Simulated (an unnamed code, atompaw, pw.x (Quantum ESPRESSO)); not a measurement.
## What a changed setting does to a pw.x run (diamond K)

Potential: PAW, atompaw 4.2.0.5, PBE; core [Ne], reference 3s2 3p6 4s1 4p0; waves: 3s (bound): rc 1.95 bohr; 4s (bound): rc 2.32 bohr; 3p (bound): rc 2.05 bohr; 4p (bound, empty): rc 2.65 bohr; 3d channel at -0.05 Ry: rc 2.65 bohr; local part: troulliermartins scheme with l = 3 at 0 Ry, radius 2.55 bohr; core correction: smooth core density matched at 2.40 bohr; augmentation: besselshape compensation charge, radius 2.00 bohr; PAW radius 2.65 bohr; waves and projectors: custom polynom2 7 10 vanderbiltortho.

The reference run (k-mesh 8³, cutoffs 40/400 Ry, Fermi–Dirac 0.01 Ry, mixing_beta 0.4, conv_thr 1e-9, no spin) gives 0.00 GPa at 112.349 Å³/atom, where all-electron LAPW gives -0.00 GPa. This run, with its own iteration cap, changes input_dft to sla+noc, a wrong or extreme entry chosen on purpose.

```
&control
  calculation='scf', prefix='x', pseudo_dir='./', outdir='./tmp', tstress=.true., disk_io='none'
/
&system
  ibrav=0, nat=2, ntyp=1, ecutwfc=40, ecutrho=400, nbnd=17,
  occupations='smearing', smearing='fd', degauss=0.01, input_dft='sla+noc'
/
&electrons
  conv_thr=1e-09, mixing_beta=0.4, electron_maxstep=70
/
ATOMIC_SPECIES
K 1.0 K.UPF
CELL_PARAMETERS angstrom
  0.00000000 4.82528612 4.82528612
  4.82528612 0.00000000 4.82528612
  4.82528612 4.82528612 0.00000000
ATOMIC_POSITIONS crystal
K 0.0000 0.0000 0.0000
K 0.2500 0.2500 0.2500
K_POINTS automatic
8 8 8 0 0 0
```

```bash
pw.x < K.scf.in > K.scf.out
```

Question: How does the run end?

Answer: It converges in 10 iterations; the free energy moves by +82.44 eV/atom and the pressure by +0.03 GPa. The functional is no longer that of the file, so the result is not meaningful.

```
Exchange-correlation= SLA+NOC
     Message from routine setup:
     using ibrav=0 with symmetry is DISCOURAGED, use correct ibrav instead
     lattice parameter (alat)  =      12.8955  a.u.
     unit-cell volume          =    1516.3373 (a.u.)^3
     number of electrons       =        18.00
     number of Kohn-Sham states=           17
     kinetic-energy cutoff     =      40.0000  Ry
     charge density cutoff     =     400.0000  Ry
     scf convergence threshold =      1.0E-09
     Exchange-correlation= SLA+NOC
     number of k points=    29  Fermi-Dirac smearing, width (Ry)=  0.0100
     iteration #  1     ecut=    40.00 Ry     beta= 0.40
     total energy              =    -213.86241212 Ry
     estimated scf accuracy    <       0.02473668 Ry
     iteration #  2     ecut=    40.00 Ry     beta= 0.40
     total energy              =    -213.86342493 Ry
     estimated scf accuracy    <       0.00170571 Ry
     iteration #  3     ecut=    40.00 Ry     beta= 0.40
     total energy              =    -213.86381437 Ry
     estimated scf accuracy    <       0.00008106 Ry
     iteration #  4     ecut=    40.00 Ry     beta= 0.40
     total energy              =    -213.86383555 Ry
     estimated scf accuracy    <       0.00000747 Ry
     iteration #  5     ecut=    40.00 Ry     beta= 0.40
     total energy              =    -213.86383692 Ry
     estimated scf accuracy    <       0.00000209 Ry
     iteration #  6     ecut=    40.00 Ry     beta= 0.40
     total energy              =    -213.86383722 Ry
     estimated scf accuracy    <       0.00000049 Ry
     iteration #  7     ecut=    40.00 Ry     beta= 0.40
     total energy              =    -213.86383722 Ry
     estimated scf accuracy    <       0.00000004 Ry
     iteration #  8     ecut=    40.00 Ry     beta= 0.40
     total energy              =    -213.86383724 Ry
     estimated scf accuracy    <       0.00000001 Ry
     iteration #  9     ecut=    40.00 Ry     beta= 0.40
     total energy              =    -213.86383724 Ry
     estimated scf accuracy    <          2.5E-09 Ry
     iteration # 10     ecut=    40.00 Ry     beta= 0.40
     the Fermi energy is     1.1469 ev
!    total energy              =    -213.86383724 Ry
     estimated scf accuracy    <          2.3E-11 Ry
     smearing contrib. (-TS)   =      -0.00725884 Ry
     convergence has been achieved in  10 iterations
          total   stress  (Ry/bohr**3)                   (kbar)     P=        0.36
     Message from routine punch:
     Nothing written, as per user request (disk_io='none')
```

The run took about 54 s on one core of a shared server CPU.

Quantum ESPRESSO was version 7.5.
